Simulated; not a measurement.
Method: DFT PBE, scalar-relativistic, plane waves, PAW. All cells share a 420 eV cutoff and Γ-centred k meshes spaced at most about 0.3 Å⁻¹ (about 0.25 or finer for metals, 2π included). No spin polarisation.

Energies over the elements count from the elements' standard structures at the same level (N₂ as a molecule), with no fitted energy shifts.

Temperature and zero-point effects are left out. The comparison covers the computed candidates alone. Kohn–Sham gaps at this level usually fall short of measured ones.

A search for LiSi₂N₂ gave 9 distinct relaxed structures. Coordination counts N atoms around Li and Si (those within 1.25 times the shortest such distance or 1.15 times the sum of covalent radii, 1.27 where that leaves under three; the shortest distance is added where it exceeds 1.18 times the sum of covalent radii). Cells relaxed within their symmetry can be saddle points.

Task: What is the best candidate for LiSi₂N₂?

Result: The one with space group Pm (No. 6), reached from: a relaxed cell, shaken at random and relaxed again. It has a = 4.933 Å, b = 2.887 Å, c = 8.536 Å, β = 91.4°, 12.2 Å³/atom, a gap of 0.19 eV on the mesh. Li on its first site has 2 Li at 2.66 Å, 4 Si at 2.67–2.73 Å, 2 Li at 2.89 Å and 2 Li at 3.07 Å; around Li on its second site lie 2 Li at 2.66 Å, 5 Si at 2.72–2.92 Å, 2 Li at 2.89 Å, 2 Li at 3.07 Å and 5 N at 3.30–3.40 Å; Si on its first site has 1 N at 1.77 Å, 2 N at 1.88 Å, 1 Li at 2.73 Å, 6 Si at 2.85–2.89 Å and 2 Li at 2.92 Å; N on its first site is surrounded by 3 Si at 1.73–1.82 Å, 9 N at 2.83–3.04 Å, 1 Si at 3.22 Å, 3 Si at 3.38–3.41 Å and 2 Li at 3.40 Å; 6 more sites not described. Its energy over the elements is −0.513 eV/atom. It lies below the elements, which doesn't yet make it stable against other compounds or structures. An observed structure of this formula, if there is one, may be missing.

```
CELL_PARAMETERS angstrom
4.93299 0.00000 0.00000
0.00000 2.88680 0.00000
-0.20980 0.00000 8.53387
ATOMIC_POSITIONS crystal
Li 0.46713 0.50000 0.02631
Li 0.01530 0.00000 0.00520
Si 0.82060 0.50000 0.27810
Si 0.32178 0.00000 0.27415
Si 0.67537 0.00000 0.59949
Si 0.18235 0.50000 0.74839
N 0.84548 0.50000 0.65562
N 0.35442 0.00000 0.67652
N 0.65932 0.00000 0.38292
N 0.15824 0.50000 0.35330
```

Task: How much higher is the I4/mmm structure with 11.7 Å³/atom and coordination Li 2, Si 4 (reached from: BaMg2Ge2 type (I4/mmm))?

Result: 0.68 eV/atom. It has no gap on its mesh.

Task: How much higher is the Cmmm structure with 10.1 Å³/atom and coordination Li 8 from 2.6 Å, Si 4 (reached from: random cell)?

Result: 0.51 eV/atom. It has no gap on its mesh. It holds Si–Si pairs (shortest 2.41 Å).
